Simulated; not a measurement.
CsCl built on the NiAs prototype was relaxed with 5 functionals, cell and atoms free, the symmetry of the start kept (meshes: PBE 6×6×4, r2SCAN 6×6×4, PBEsol 6×6×4, LDA 6×6×4, HSE06 6×6×2). Note: simulated data, non-magnetic, for a generated structure that need not be the stable one.

The LDA result:
```cif
data_structure
_symmetry_space_group_name_H-M 'P6_3/mmc'
_symmetry_Int_Tables_number 194
_cell_length_a 4.6383
_cell_length_b 4.6383
_cell_length_c 8.1580
_cell_angle_alpha 90.000
_cell_angle_beta 90.000
_cell_angle_gamma 120.000
_cell_volume 151.99
loop_
_atom_site_label
_atom_site_type_symbol
_atom_site_symmetry_multiplicity
_atom_site_Wyckoff_symbol
_atom_site_fract_x
_atom_site_fract_y
_atom_site_fract_z
_atom_site_occupancy
Cs1 Cs 2 a 0.00000 0.00000 0.00000 1
Cl1 Cl 2 c 0.33333 0.66667 0.25000 1
```

It is hexagonal, P6_3/mmc (No. 194); conventional cell a = 4.638 Å, c = 8.158 Å, 38.00 Å³ an atom. Around Cs lie 6 Cl at 3.37 Å; around Cl lie 6 Cs at 3.37 Å.

Question: Order the functionals by the relaxed volume, smallest first.
A. PBEsol
B. HSE06
C. r2SCAN
D. PBE
E. LDA

Answer: E (38.00 Å³/atom), A (40.90 Å³/atom), C (42.77 Å³/atom), B (43.55 Å³/atom), D (44.26 Å³/atom).

Question: How does the cell change with PBE?

Answer: a = 4.879 Å, c = 8.589 Å; the volume differs by +16.5 % from LDA's. Cs has 6 Cl at 3.54 Å; Cl has 6 Cs at 3.54 Å.

Question: How does the cell change with HSE06?

Answer: a = 4.851 Å, c = 8.546 Å; the volume differs by +14.6 % from LDA's. Around Cs lie 6 Cl at 3.52 Å; around Cl lie 6 Cs at 3.52 Å.

Question: Held at the r2SCAN cell, what mean stress do LDA and PBE find, and does its sign point to their own minimum?

Answer: Yes. LDA -1.66 GPa, and its relaxed volume is -11.2 % from r2SCAN's; PBE +0.45 GPa, and its relaxed volume is +3.5 % from r2SCAN's. Compression counts positive, so a positive stress asks for a larger cell.

Wall time of the runs with 4 atoms in the input: LDA single point, 2.9 s; PBE band structure, 5.3 s; PBEsol relaxation, 8.9 s; PBE relaxation, 11 s; LDA relaxation, 11 s; r2SCAN relaxation, 20 s; HSE06 relaxation, 3.3 min. They ran on 2 threads of Arm Neoverse V1. Launch command: `dft run input.yaml --threads 2 --pin off --max-ram 2211MiB --backend cpu --events-out ev --progress --plain --runs-dir out`. This isn't a like-for-like benchmark. The hosts were shared with other jobs. The program was a development build.
